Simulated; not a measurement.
Input and output for BeS (begun as buckled honeycomb sheet, now flat): DFT, PBE, all-electron LAPW, scalar-relativistic.

The layer was relaxed from a prototype, whose stability wasn't tested.

Command: `dft run input.yaml --threads 2 --pin off --max-ram 4096MiB --backend cpu --events-out ev --progress --plain --runs-dir out` It took 6.1 s on 2 threads of AMD EPYC 9R45 96-Core Processor (Zen 5), with other jobs on the host, peak memory 0.44 GiB.

```yaml
crystal:
  lattice:
    - [3.4534932684, 0.0, 0.0]
    - [-1.7267466342, 2.9908129022, 0.0]
    - [0.0, 0.0, 16.0001]
  atoms:
    - { symbol: Be, position: [0.3333333333, 0.6666666667, 0.4999961215] }
    - { symbol: S, position: [0.6666666667, 0.3333333333, 0.5000038785] }
kpoints:
  mp_grid: { grid: [12, 12, 1] }
  band_path:
    path:
      - [0.0, 0.0, 0.0]
      - [0.5, 0.0, 0.0]
      - [0.3333333333, 0.3333333333, 0.0]
      - [0.0, 0.0, 0.0]
      - [0.0, 0.0, 0.5]
      - [0.5, 0.0, 0.5]
      - [0.3333333333, 0.3333333333, 0.5]
      - [0.0, 0.0, 0.5]
      - [0.5, 0.0, 0.5]
    npoints: 14
scf:
  occupations: { method: fermi_dirac, width: 0.02 }
hamiltonian:
  xc: pbe
  pseudopotentials: { kind: all_electron, lapw: { basis_error: 0.001 } }
output:
  forces: true
  stress: true
  eigenvalues: true
  populations: true
  dos: { projected: true, de: 0.2, e_range: [-14, 8] }
efield:
  axis: 3
  amplitude: 0
  dipole_correction: true
```

Output:

```
Be: projections on atomic orbitals take those of the free atom 1s2 2s2, of charge +0.00 (hamiltonian.pseudopotentials.projection_atoms)
S: projections on atomic orbitals take those of the free atom 1s2 2s2 2p6 3s2 3p4, of charge +0.00 (hamiltonian.pseudopotentials.projection_atoms)
LAPW: plane waves up to 8.159 Å⁻¹, error target 1.0e-3 eV per atom; small_component_spin mean_spin; Be in spheres of 0.912 Å, 4 of its electrons in bands, Dirac shells []; S in spheres of 1.082 Å, 14 of its electrons in bands, Dirac shells [] (how accurate: hamiltonian.pseudopotentials.lapw.basis_error, Limitations)
Engine: dft
Pseudopotentials: kind: all_electron
Pseudopotential: Be, LAPW, valence charge 4, lapw/all_electron/scalar/gaussian/Be, Koelling and Harmon's equation, gaussian nucleus
Pseudopotential: S, LAPW, valence charge 14, lapw/all_electron/scalar/gaussian/S, Koelling and Harmon's equation, gaussian nucleus
Functional definition: PBE
  parameter kappa = 0.804
  parameter beta = 0.06672455060314922
  exchange = pbe_x(kappa = kappa, mu = beta*pi^2/3)
  correlation = pbe_c(beta = beta)
Crystal: 2 atoms, lattice volume = 165.261 Å³
Basis set: ecut = 253.6171277843925 eV, 1547 PW (Γ), exchange–correlation at level 2
Bands: 13, of which v1, the nominal top of the filled ones, is band 9 counted from 1 (8 counted from 0)
Symmetry: 6 space group operations
Space group: P3m1 (ITA 156), of the structure as read, at distance tolerance 5.5e-5 Å
k-points: 19 of 144 (time reversal used)
Non-local potential: Be, projectors of the file, none
Non-local potential: S, projectors of the file, none
Initial density: superposition of atomic densities (neutral atoms: chi_scale 0, normalization atom)
Initial wavefunctions: plane waves of lowest kinetic energy (no species holds an atomic orbital)
Functional: x = pbe(κ = 0.804, μ = 0.2195149727645171), c = pbe(β = 0.06672455060314922)
iter 1 solved again at ethr=5.86e-3 eV; its pass at ethr=1.00e-1 eV (dr2=1.06e0 eV) is discarded
SCF iter   1: F=—  HF=-11266.632896 eV  |F-HF|=—  |Δ(HF+E_count)|=         —  Δρ=2.08e-2  dr2=1.05e0  ethr=5.86e-3  p=0.000 e·Å  D=3.19e-11 V/Å  ΔV_dip=-0.00 eV  dr2_dipole=1.74e-9  V_vac-E_F(+/−)=5.98/5.98 eV  ⟨swp⟩=3.7  Hψ=1814  notcnv=0
efield: sawtooth ramp at fractional position 0.9500 (placed from the atoms, in the widest stretch of the axis that holds none; the zero of the levels goes with the place), width 0.1000; the density the first Hamiltonian is built on has a dipole p = -0.000 e·Å; the dipole correction subtracts the counter field D = -9.10e-11 V/Å, which shifts the + side's vacuum level by +0.00 eV against the − side's; the planar-averaged density in the ramp window peaks in size at 5.2e-7 e/Å³
preconditioner: auto → none  [insulator: Δε(μ)=4.820 eV  Ē_g=12.176 eV  σ=0.020 eV  W_gap=1.00  n_scr=8 (ndim 8)  ℏωp=8.2 eV  f_vac=0.722  D(μ)=0.00/eV (n_scr^D=0)  ε∞_Penn≈1.5]
iter 2 solved again at ethr=4.96e-4 eV; its pass at ethr=5.82e-3 eV (dr2=8.92e-2 eV) is discarded
SCF iter   2: F=—  HF=-11266.327542 eV  |F-HF|=—  |Δ(HF+E_count)|=   3.05e-1  Δρ=7.83e-3  dr2=8.88e-2  ethr=4.96e-4  p=-0.000 e·Å  D=-3.08e-5 V/Å  ΔV_dip=0.00 eV  dr2_dipole=3.19e-10  V_vac-E_F(+/−)=4.63/4.63 eV  ⟨swp⟩=2.4  Hψ=1395  notcnv=0
SCF iter   3: F=—  HF=-11266.315224 eV  |F-HF|=—  |Δ(HF+E_count)|=   1.23e-2  Δρ=2.52e-3  dr2=1.20e-2  ethr=4.93e-4  p=-0.000 e·Å  D=-1.29e-5 V/Å  ΔV_dip=0.00 eV  dr2_dipole=8.90e-10  V_vac-E_F(+/−)=4.33/4.33 eV  ⟨swp⟩=3.3  Hψ=814  notcnv=0
SCF iter   4: F=—  HF=-11266.316978 eV  |F-HF|=—  |Δ(HF+E_count)|=         —  Δρ=5.00e-4  dr2=4.13e-4  ethr=6.66e-5  p=-0.000 e·Å  D=-4.02e-5 V/Å  ΔV_dip=0.00 eV  dr2_dipole=1.09e-9  V_vac-E_F(+/−)=4.19/4.19 eV  ⟨swp⟩=3.5  Hψ=811  notcnv=0
the basis was enlarged: its passes take 135.8 KiB over the memory plan, 2 of 2 planned eigensolver slots
SCF iter   5: F=—  HF=-11266.317302 eV  |F-HF|=—  |Δ(HF+E_count)|=   3.24e-4  Δρ=3.16e-5  dr2=1.36e-6  ethr=2.29e-6  p=0.000 e·Å  D=2.04e-5 V/Å  ΔV_dip=-0.00 eV  dr2_dipole=1.29e-8  V_vac-E_F(+/−)=4.19/4.19 eV  ⟨swp⟩=3.0  Hψ=733  notcnv=0
SCF iter   6: F=—  HF=-11266.317303 eV  |F-HF|=—  |Δ(HF+E_count)|=   1.30e-6  Δρ=7.70e-6  dr2=4.59e-7  ethr=7.53e-9  p=-0.000 e·Å  D=-1.42e-4 V/Å  ΔV_dip=0.00 eV  dr2_dipole=7.95e-8  V_vac-E_F(+/−)=4.19/4.19 eV  ⟨swp⟩=3.1  Hψ=687  notcnv=0
SCF iter   7: F=—  HF=-11266.317303 eV  |F-HF|=—  |Δ(HF+E_count)|=   8.26e-8  Δρ=4.10e-6  dr2=1.12e-7  ethr=2.55e-9  p=0.000 e·Å  D=3.02e-5 V/Å  ΔV_dip=-0.00 eV  dr2_dipole=1.94e-8  V_vac-E_F(+/−)=4.19/4.19 eV  ⟨swp⟩=3.0  Hψ=665  notcnv=0
SCF iter   8: F=-11266.317303 eV  HF=-11266.317303 eV  |F-HF|=5.29e-9  |Δ(HF+E_count)|=   1.57e-8  Δρ=1.16e-6  dr2=7.28e-9  ethr=6.23e-10  p=-0.000 e·Å  D=-1.23e-5 V/Å  ΔV_dip=0.00 eV  dr2_dipole=1.22e-9  V_vac-E_F(+/−)=4.19/4.19 eV  ⟨swp⟩=3.0  Hψ=641  notcnv=0
SCF 1 converged in 8 iterations: F = -11266.317303 eV  dr2 = 7.28e-9
NSCF: frozen V_eff on 113 k-points
efield: sawtooth ramp at fractional position 0.9500 (kept from the solve that this one continues, or follows in the run), width 0.1000; the density the first Hamiltonian is built on has a dipole p = -0.000 e·Å; the dipole correction subtracts the counter field D = -1.23e-5 V/Å, which shifts the + side's vacuum level by +0.00 eV against the − side's; the planar-averaged density in the ramp window peaks in size at 1.7e-8 e/Å³
SCF converged after 8 iterations
Free energy (F): -11266.317303 eV
Harris-Foulkes:  -11266.317303 eV  (|F-HF|=5.29e-9)
Internal energy: -11266.317303 eV  (E = F + TS)
E sigma→0 (E₀):  -11266.317303 eV
Fermi energy:    -2.120612 eV
Dipole field:    D = -0.000012 V/Å  (p = -0.000011 e·Å, saw-weighted, corrected)
Work function:   Φ+ = 4.1903 eV   Φ− = 4.1901 eV
Levels:          The Fermi level and band energies are counted from a zero that moves with the ramp; work functions are not
--- Per-component energies (eV) ---
  E_band       = -1608.646738
  E_kinetic    = 11311.172375
  E_xc         = -776.898135
  E_efield     = 0.000000  (sawtooth field / dipole correction)
  E_electrostatic = -21800.591543  (all electrons and nuclei)
  E_smearing   = -0.000000  (= −TS)
  E_closure    = 0.000000  (closes the sum)
  E_atoms      = -11256.763156  (free atoms, spherical and without spin; not in F)
  Σ components = -11266.317303   (vs F -11266.317303, Δ=0.00e0)
  Basis errors (estimates in eV, not in F): energy 6.2e-4 per atom: plane waves 5.8e-4 (3.6e-4 summed), levels above the bands 2.1e-96, relativity 1.6e-8, radial functions 3.8e-5, core shells 5.4e-12; eigenvalues (radial functions only) 2.7e-6; not estimated: angular momenta, meshes, grids; target (lapw.basis_error) 1.0e-3; muffin-tin radii Be 0.912 Å, S 1.082 Å
--- Forces (eV/Å), atoms counted from 1 ---
  atom   1  Be     0.00000000    -0.00000000     0.00014026
  atom   2  S      0.00000000     0.00000000    -0.00010529
  max |Σ_I F_I| component: 3.50e-5 eV/Å
--- Stress (GPa, compression-positive) ---
        0.010743       0.000000       0.000000
        0.000000       0.010743       0.000000
        0.000000       0.000000       0.000142
  P = ⅓ Tr σ = 0.0072 GPa (0.072 kbar)
--- Band table (eV; the first three rows and the last of 19) ---
  k-point 0: bands = ["-207.9628", "-152.7391", "-152.7391", "-152.6969", "-103.1389", "-16.5163", "-6.4082", "-4.9095", "-4.9095", "0.6323", "1.8960", "2.1913", "2.2160"]
  k-point 1: bands = ["-207.9628", "-152.7391", "-152.7391", "-152.6969", "-103.1389", "-16.4611", "-6.3259", "-5.2677", "-5.0374", "0.7935", "1.9882", "2.0458", "2.4467"]
  k-point 2: bands = ["-207.9628", "-152.7391", "-152.7391", "-152.6969", "-103.1389", "-16.3027", "-6.1187", "-6.0854", "-5.3505", "1.1282", "1.9453", "2.2106", "2.8601"]
  k-point 18: bands = ["-207.9628", "-152.7391", "-152.7391", "-152.6969", "-103.1389", "-15.3259", "-8.1852", "-8.0398", "-4.3543", "0.2534", "3.7313", "5.0710", "5.3448"]
--- Löwdin populations: 2 sites ---
  site symbol       q [e]
     0     Be      2.5618
     1      S     17.1526
  spilling = 0.014278 (of n_electrons = 20.000000)
```

populations.tsv:

```
# site	symbol	l	j	q
# orbitals = lowdin
# n_electrons = 20.000000
# spilling = 0.014278
# projection_atom_Be: 1s2 2s2
# projection_atom_S: 1s2 2s2 2p6 3s2 3p4
0	Be	0_1S	-	1.993616
0	Be	0_2S	-	0.568214
1	S	0_1S	-	1.999937
1	S	0_2S	-	1.995485
1	S	0_3S	-	1.781321
1	S	1_2P	-	5.999420
1	S	1_3P	-	5.376441
```

Next run (cell and atoms relaxed in the plane), as changes to the input before:

```diff
-    - [0.0, 0.0, 16.0001]
+    - [0.0, 0.0, 25.1668000016]
   atoms:
-    - { symbol: Be, position: [0.3333333333, 0.6666666667, 0.4999961215] }
-    - { symbol: S, position: [0.6666666667, 0.3333333333, 0.5000038785] }
+    - { symbol: Be, position: [0.3333333333, 0.6666666667, 0.4370813112] }
+    - { symbol: S, position: [0.6666666667, 0.3333333333, 0.4370862428] }
+  periodic: [true, true, false]
 kpoints:
   mp_grid: { grid: [12, 12, 1] }
-  band_path:
-    path:
-      - [0.0, 0.0, 0.0]
-      - [0.5, 0.0, 0.0]
-      - [0.3333333333, 0.3333333333, 0.0]
-      - [0.0, 0.0, 0.0]
-      - [0.0, 0.0, 0.5]
-      - [0.5, 0.0, 0.5]
-      - [0.3333333333, 0.3333333333, 0.5]
-      - [0.0, 0.0, 0.5]
-      - [0.5, 0.0, 0.5]
-    npoints: 14
 scf:
   stress: true
-  eigenvalues: true
-  populations: true
-  dos: { projected: true, de: 0.2, e_range: [-14, 8] }
-efield:
-  axis: 3
-  amplitude: 0
-  dipole_correction: true
+relax:
+  f_tol: 0.01
+  max_steps: 12
+  cell: {}
```

Results part of the output:

```
Warning: the atoms were moved onto the symmetric positions of the space group found under crystal.symmetry.tolerance 1.0e-5 (fractional; no operation is sought that the atoms, as they stand in a round, miss by more than twice it, and no atom is moved by as much as it), and the run uses the moved positions. Before a round's move an operation carried an atom to 1.24e-4 Å from where it should land, t
basis re-selected at this cell: Δ(F+E_penalty+E_count) = -5.542e-9 eV, ΔP = -0.000 N/m vs the last step (what re-selecting the basis moved, after the strain that the cell walked since its last selection, with what the two solves' SCF thresholds leave and, on support functions, any second-order correction that the steps lacked; it is no measure of the basis error at this ecutwfc). This SCF's stress stands 1.76e-2 N/m from its target on what of the cell is left free (relax.cell.stress_2d_tol is 5.00e-2 N/m) and its largest allowed force component is 1.76e-16 eV/Å (relax.f_tol is 1.00e-2 eV/Å): within both
SCF converged after 2 iterations
Free energy (F): -11266.317327 eV
Harris-Foulkes:  -11266.317327 eV  (|F-HF|=7.77e-9)
Internal energy: -11266.317327 eV  (E = F + TS)
E sigma→0 (E₀):  -11266.317327 eV
Fermi energy:    -4.190168 eV
--- Per-component energies (eV) ---
  E_band       = -1645.897863
  E_kinetic    = 11311.173578
  E_xc         = -776.898208
  E_electrostatic = -21800.592698  (all electrons and nuclei)
  E_smearing   = -0.000000  (= −TS)
  E_closure    = 0.000000  (closes the sum)
  E_atoms      = -11256.763156  (free atoms, spherical and without spin; not in F)
  Σ components = -11266.317327   (vs F -11266.317327, Δ=0.00e0)
  Basis errors (estimates in eV, not in F): energy 5.9e-4 per atom: plane waves 5.5e-4 (3.5e-4 summed), levels above the bands 2.0e-96, relativity 8.0e-9, radial functions 3.6e-5, core shells 5.2e-12; eigenvalues (radial functions only) 1.5e-6; not estimated: angular momenta, meshes, grids; target (lapw.basis_error) 1.0e-3; muffin-tin radii Be 0.886 Å, S 1.048 Å
--- Forces (eV/Å), atoms counted from 1 ---
  atom   1  Be    -0.00000000    -0.00000000    -0.00000000
  atom   2  S      0.00000000     0.00000000     0.00000000
  max |Σ_I F_I| component: 1.67e-16 eV/Å
--- 2D stress c σ (N/m, compression-positive) ---
        0.017596       0.000000       0.000000
        0.000000       0.017596       0.000000
        0.000000       0.000000       0.000000
  P = ½ c Tr σ = 0.0176 N/m
--- Relaxed structure (1 steps of the walk, 1 accepted, 1 SCFs on fresh bases) ---
  F+E_penalty+E_count = -11266.31732732 eV   max|allowed force component| = 1.758e-16 eV/Å   (the final SCF, on the basis selected at the relaxed cell)
  cell:  # Å, volume = 259.9416 Å³
    - [3.453493268380976, 0.0, 0.0]
    - [-1.726746634190488, 2.9908129022164753, 0.0]
    - [0.0, 0.0, 25.1668000016]
  atoms:
    - { symbol: Be, position: [0.33333333333333337, 0.6666666666666667, 0.437083777] }
    - { symbol: S, position: [0.6666666666666666, 0.33333333333333337, 0.437083777] }
```

Next run (field of 0.3 V/Å along the normal), as changes to the input before:

```diff
-    - [0.0, 0.0, 25.1668000016]
+    - [0.0, 0.0, 16.0001]
   atoms:
-    - { symbol: Be, position: [0.3333333333, 0.6666666667, 0.4370813112] }
-    - { symbol: S, position: [0.6666666667, 0.3333333333, 0.4370862428] }
-  periodic: [true, true, false]
+    - { symbol: Be, position: [0.3333333333, 0.6666666667, 0.4999961215] }
+    - { symbol: S, position: [0.6666666667, 0.3333333333, 0.5000038785] }
 kpoints:
   mp_grid: { grid: [12, 12, 1] }
+  band_path:
+    path:
+      - [0.0, 0.0, 0.0]
+      - [0.5, 0.0, 0.0]
+      - [0.3333333333, 0.3333333333, 0.0]
+      - [0.0, 0.0, 0.0]
+      - [0.0, 0.0, 0.5]
+      - [0.5, 0.0, 0.5]
+      - [0.3333333333, 0.3333333333, 0.5]
+      - [0.0, 0.0, 0.5]
+      - [0.5, 0.0, 0.5]
+    npoints: 8
 scf:
   stress: true
-relax:
-  f_tol: 0.01
-  max_steps: 12
-  cell: {}
+  eigenvalues: true
+efield:
+  axis: 3
+  amplitude: 0.3
+  dipole_correction: true
```

Results part of the output:

```
SCF 1 converged in 8 iterations: F = -11266.323747 eV  dr2 = 1.19e-9
NSCF: frozen V_eff on 65 k-points
efield: sawtooth ramp at fractional position 0.9500 (kept from the solve that this one continues, or follows in the run), width 0.1000; the density the first Hamiltonian is built on has a dipole p = 0.043 e·Å; the dipole correction subtracts the counter field D = 4.71e-2 V/Å, which shifts the + side's vacuum level by -0.75 eV against the − side's; the planar-averaged density in the ramp window peaks in size at 3.9e-8 e/Å³
SCF converged after 8 iterations
Free energy (F): -11266.323747 eV
Harris-Foulkes:  -11266.323747 eV  (|F-HF|=1.91e-9)
Internal energy: -11266.323747 eV  (E = F + TS)
E sigma→0 (E₀):  -11266.323747 eV
Fermi energy:    -2.126019 eV
Dipole field:    D = 0.047082 V/Å  (p = 0.043000 e·Å, saw-weighted, corrected)
Work function:   not extracted (applied field tilts the vacuum); planar V_es + V_field profile in the machine report
Levels:          The Fermi level and band energies are counted from a zero that moves with the ramp; work functions are not
--- Per-component energies (eV) ---
  E_band       = -1608.727010
  E_kinetic    = 11311.166259
  E_xc         = -776.895380
  E_efield     = -0.011886  (sawtooth field / dipole correction)
  E_electrostatic = -21800.582740  (all electrons and nuclei)
  E_smearing   = -0.000000  (= −TS)
  E_closure    = 0.000000  (closes the sum)
  E_atoms      = -11256.763156  (free atoms, spherical and without spin; not in F)
  Σ components = -11266.323747   (vs F -11266.323747, Δ=0.00e0)
  Basis errors (estimates in eV, not in F): energy 6.2e-4 per atom: plane waves 5.8e-4 (3.6e-4 summed), levels above the bands 7.0e-99, relativity 1.6e-8, radial functions 3.8e-5, core shells 6.0e-12; eigenvalues (radial functions only) 2.7e-6; not estimated: angular momenta, meshes, grids; target (lapw.basis_error) 1.0e-3; muffin-tin radii Be 0.912 Å, S 1.082 Å
--- Forces (eV/Å), atoms counted from 1 ---
  atom   1  Be     0.00000000    -0.00000000     0.05862077
  atom   2  S      0.00000000     0.00000000    -0.05858554
  max |Σ_I F_I| component: 3.52e-5 eV/Å
--- Stress (GPa, compression-positive) ---
        0.016954       0.000000      -0.000000
       -0.000000       0.016954      -0.000000
       -0.000000      -0.000000       0.000145
  P = ⅓ Tr σ = 0.0114 GPa (0.114 kbar)
--- Band table (eV; the first three rows and the last of 19) ---
  k-point 0: bands = ["-207.9676", "-152.7439", "-152.7439", "-152.7018", "-103.1431", "-16.5204", "-6.4129", "-4.9136", "-4.9136", "0.4531", "1.4107", "2.2121", "2.2121"]
  k-point 1: bands = ["-207.9676", "-152.7439", "-152.7439", "-152.7018", "-103.1431", "-16.4652", "-6.3306", "-5.2718", "-5.0415", "0.5993", "1.5346", "2.1324", "2.4162"]
  k-point 2: bands = ["-207.9676", "-152.7439", "-152.7439", "-152.7018", "-103.1431", "-16.3069", "-6.1254", "-6.0875", "-5.3546", "0.9470", "1.6838", "2.2316", "2.5939"]
  k-point 18: bands = ["-207.9676", "-152.7439", "-152.7439", "-152.7018", "-103.1431", "-15.3301", "-8.1892", "-8.0439", "-4.3585", "0.2481", "3.7128", "5.0521", "5.3372"]
```

Next run (both vectors of the relaxed plane scaled by 0.95), as changes to the input before:

```diff
   lattice:
-    - [3.4534932684, 0.0, 0.0]
-    - [-1.7267466342, 2.9908129022, 0.0]
+    - [3.2808186049, 0.0, 0.0]
+    - [-1.6404093025, 2.8412722571, 0.0]
   axis: 3
-  amplitude: 0.3
+  amplitude: 0
   dipole_correction: true
```

Command: `dft run input.yaml --threads 2 --pin off --max-ram 4096MiB --backend cpu --events-out ev --progress --plain --runs-dir out` It took 5.2 s on 2 threads of AMD EPYC 9R45 96-Core Processor (Zen 5), with other jobs on the host, peak memory 0.47 GiB.

Results part of the output:

```
SCF 1 converged in 8 iterations: F = -11266.113524 eV  dr2 = 2.85e-9
NSCF: frozen V_eff on 65 k-points
efield: sawtooth ramp at fractional position 0.9500 (kept from the solve that this one continues, or follows in the run), width 0.1000; the density the first Hamiltonian is built on has a dipole p = -0.000 e·Å; the dipole correction subtracts the counter field D = -1.84e-5 V/Å, which shifts the + side's vacuum level by +0.00 eV against the − side's; the planar-averaged density in the ramp window peaks in size at 1.6e-8 e/Å³
SCF converged after 8 iterations
Free energy (F): -11266.113524 eV
Harris-Foulkes:  -11266.113524 eV  (|F-HF|=9.82e-11)
Internal energy: -11266.113524 eV  (E = F + TS)
E sigma→0 (E₀):  -11266.113524 eV
Fermi energy:    -1.934062 eV
Dipole field:    D = -0.000018 V/Å  (p = -0.000015 e·Å, saw-weighted, corrected)
Work function:   Φ+ = 4.1738 eV   Φ− = 4.1735 eV
Levels:          The Fermi level and band energies are counted from a zero that moves with the ramp; work functions are not
--- Per-component energies (eV) ---
  E_band       = -1603.895627
  E_kinetic    = 11319.098614
  E_xc         = -778.701063
  E_efield     = 0.000000  (sawtooth field / dipole correction)
  E_electrostatic = -21806.511075  (all electrons and nuclei)
  E_smearing   = -0.000000  (= −TS)
  E_closure    = 0.000000  (closes the sum)
  E_atoms      = -11256.763156  (free atoms, spherical and without spin; not in F)
  Σ components = -11266.113524   (vs F -11266.113524, Δ=0.00e0)
  Basis errors (estimates in eV, not in F): energy 6.1e-4 per atom: plane waves 5.6e-4 (3.6e-4 summed), levels above the bands 3.4e-103, relativity 3.5e-9, radial functions 4.7e-5, core shells 1.1e-12; eigenvalues (radial functions only) 2.6e-6; not estimated: angular momenta, meshes, grids; target (lapw.basis_error) 1.0e-3; muffin-tin radii Be 0.868 Å, S 1.027 Å
--- Forces (eV/Å), atoms counted from 1 ---
  atom   1  Be     0.00000000    -0.00000000    -0.00000793
  atom   2  S     -0.00000000     0.00000000     0.00003437
  max |Σ_I F_I| component: 2.64e-5 eV/Å
--- Stress (GPa, compression-positive) ---
        4.446880      -0.000000      -0.000000
       -0.000000       4.446880       0.000000
       -0.000000       0.000000       0.000668
  P = ⅓ Tr σ = 2.9648 GPa (29.648 kbar)
--- Band table (eV; the first three rows and the last of 19) ---
  k-point 0: bands = ["-207.6011", "-152.3609", "-152.3609", "-152.3382", "-102.2031", "-16.8018", "-6.6691", "-4.5299", "-4.5299", "0.9629", "2.0915", "2.5363", "2.7162"]
  k-point 1: bands = ["-207.6011", "-152.3609", "-152.3609", "-152.3382", "-102.2031", "-16.7347", "-6.5727", "-4.9293", "-4.6898", "1.1102", "2.2049", "2.5677", "2.7139"]
  k-point 2: bands = ["-207.6011", "-152.3609", "-152.3609", "-152.3382", "-102.2031", "-16.5408", "-6.2897", "-5.8900", "-5.0743", "1.4894", "2.4247", "2.5152", "3.0996"]
  k-point 18: bands = ["-207.6011", "-152.3609", "-152.3609", "-152.3382", "-102.2030", "-15.2772", "-8.5155", "-8.0202", "-4.1483", "0.4918", "3.9843", "6.0577", "6.1143"]
```
